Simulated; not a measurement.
## What DFT gives for Na15F16

```
CELL_PARAMETERS angstrom
-4.59145 4.59145 4.59145
4.59145 -4.59145 4.59145
4.59145 4.59145 -4.59145
ATOMIC_POSITIONS crystal
Na 0.00000 0.25000 0.75000
Na 0.00000 0.50000 0.50000
Na 0.00000 0.75000 0.25000
Na 0.25000 0.00000 0.75000
Na 0.25000 0.25000 0.50000
Na 0.25000 0.50000 0.25000
Na 0.25000 0.75000 0.00000
Na 0.50000 0.00000 0.50000
Na 0.50000 0.25000 0.25000
Na 0.50000 0.50000 0.00000
Na 0.50000 0.75000 0.75000
Na 0.75000 0.00000 0.25000
Na 0.75000 0.25000 0.00000
Na 0.75000 0.50000 0.75000
Na 0.75000 0.75000 0.50000
F 0.50000 0.50000 0.50000
F 0.50000 0.75000 0.25000
F 0.50000 0.00000 0.00000
F 0.50000 0.25000 0.75000
F 0.75000 0.50000 0.25000
F 0.73921 0.73921 0.00000
F 0.73921 0.00000 0.73921
F 0.75000 0.25000 0.50000
F 0.00000 0.50000 0.00000
F 0.00000 0.73921 0.73921
F 0.00000 0.00000 0.50000
F 0.00000 0.26079 0.26079
F 0.25000 0.50000 0.75000
F 0.25000 0.75000 0.50000
F 0.26079 0.00000 0.26079
F 0.26079 0.26079 0.00000
```

Method: PBE, collinear spin; PAW, plane waves to 420 eV, 3×3×3 Γ-centred mesh, fermi-dirac occupations (width 0.1 eV), atoms fixed.

The state carries no moments; the state need not be the lowest.

Task: Where is the largest force?

Result: The largest is on Na4 (and as large on other atoms): 0.27 eV/Å, components (0.19, 0.00, -0.19). It makes 90° with the line to a nearest neighbour, F18 at 2.30 Å.

Task: What does the stress say?

Result: The pressure is 3.8 GPa (compression positive), so with the atoms held at these fractions the cell would first expand.

Task: Metal or insulator?

Result: It is a metal, with about 13 states/eV a cell as the mean within 0.25 eV of the Fermi level, mostly F p (99 %).

Task: Which element gives electrons and which takes them?

Result: Bader charges in e: Na +0.88, F -0.85 to -0.78. In the mean Na gives up most and F takes most.

Task: Is it stable against the elements?

Result: -2.59 eV an atom against the elements' usual phases (free molecules for gases, crystals otherwise, with no correction for O₂ or N₂), so it is bound against them; other compounds may still compete. Relaxing would lower it.

Origin: a cell with a point defect, so it need not be a known compound. Caveats: the Fermi level lies in a narrow band between gaps, which spin or distortion may split; an odd electron count with no moments left, so an order that this cell can't hold may lie lower; the k mesh is coarse if the cell is a metal.

The run behind this (31 atoms in its input) needed 78 s on 4 threads (processor not recorded). The program was a development build.
